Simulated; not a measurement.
## Ligand exchange: C3H8S + GaH2(SH) → C3H8S2 + GaH3

Species: C3H8S (1-propanethiol) `CCCS`, singlet; GaH2(SH), singlet; C3H8S2 (1,3-propanedithiol) `SCCCS`, singlet; GaH3 `[GaH3]`, singlet. The partners trade H for SH: C–H and Ga–SH bonds give way to C–SH and Ga–H.

Shapes, held fixed at every level: PBE0-D4/def2-TZVP. Flexible molecules stand in one conformer, not always the lowest. Programs: an electronic-structure code. Electronic energies: no zero-point or thermal term.

```
               level                    kind  ΔE (kJ/mol)  less CCSD(T)/def2-TZVPP core time (sum over the molecules)
       HF/def2-TZVPP            Hartree–Fock       +160.8                     +3.1                                  –
r2SCAN-D4/def2-TZVPP                meta-GGA       +163.1                     +5.4                               48 s
 B3LYP-D4/def2-TZVPP           global hybrid       +157.7                      0.0                               47 s
  PBE0-D4/def2-TZVPP           global hybrid       +158.0                     +0.3                               30 s
  wB97X-V/def2-TZVPP  range-separated hybrid       +152.8                     -4.9                               74 s
   B2PLYP/def2-TZVPP           double hybrid       +160.8                     +3.1                               53 s
     CCSD/def2-TZVPP   coupled cluster or CI       +158.1                     +0.4                                  –
  CCSD(T)/def2-TZVPP   coupled cluster or CI       +157.7                      0.0                             16 min
```

The highest level, CCSD(T)/def2-TZVPP, gives ΔE = +157.7 kJ/mol; the levels span +152.8 to +163.1. The column of differences is taken from that level and isn't an error. No measured value is set beside it here. Relativity is left out for Ga. Outer-core shells of Ga are correlated in most correlated rows, in sets that cover them unevenly. Core time is wall time times threads, on shared x86 and Arm servers, and rough.

Run times: 28 timed runs behind this (inputs of 4 to 13 atoms) took 0.75 s to 2 min of wall time each (median 3.2 s), on 1 to 4 threads of various Arm Neoverse and Intel Xeon processors (where recorded). For example: PBE0-D4/def2-TZVPP single point (4 runs), 0.75 to 2.4 s each on 2 to 4 threads; r2SCAN-D4/def2-TZVPP single point (4 runs), 1.3 to 3.3 s each on 2 to 4 threads; wB97X-V/def2-TZVPP single point (4 runs), 2 to 4.8 s each on 2 to 4 threads; CCSD(T)/def2-TZVPP single point (4 runs), 2.8 to 72 s each on 2 to 4 threads. This isn't a like-for-like benchmark. Some hosts were shared with other jobs. The program was a development build.
